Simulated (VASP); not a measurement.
## TiSe2: single point with HSE06

TiSe2:

```
Ti Se
1.0
     0.00000    3.16696    3.16696
     3.16696    0.00000    3.16696
     3.16696    3.16696    0.00000
Ti Se
1 2
Direct
  0.00000 0.00000 0.00000
  0.25000 0.25000 0.25000
  0.75000 0.75000 0.75000
```

The cell was built by a generator and needn't be a form met in nature.

| Item | Value |
| --- | --- |
| Program | VASP 6.6.1 |
| Task | single point |
| Functional | HSE06 |
| Potentials or basis | VASP PAW PBE potentials, release 64 (Ti_sv, Se) |
| Cutoff | 520 eV |
| k mesh | 4 × 4 × 4 |
| Occupations | fermi-dirac, width 0.02 eV |
| Spin | no spin polarisation |

| Property | Result |
| --- | --- |
| Pressure | -2.8 GPa |
| Band gap on the k mesh | none (metal or under the smearing width) |

Levels at points of the mesh, in eV from the Fermi level:
```
           k point  band 10  band 11  band 12  band 13  band 14  band 15
(0.00, 0.00, 0.00)    -1.26    -1.26    -1.26    -0.11    -0.11     2.50
(0.50, 0.00, 0.00)    -3.88    -3.88    -3.86     0.08     0.08     0.74
(0.50, 0.50, 0.00)    -2.45    -2.45    -0.30     0.63     0.75     0.75
```

Run time: 28 min on 1 thread of Intel(R) Xeon(R) Platinum 8559C (Emerald Rapids), on a shared host, peak memory 0.32 GiB.

Caveat: the k mesh is coarse (spacing up to 0.43 Å⁻¹), so the values aren't converged, least of all with exact exchange; the PAW data sets were made with another functional, which shifts forces and pressure a little.
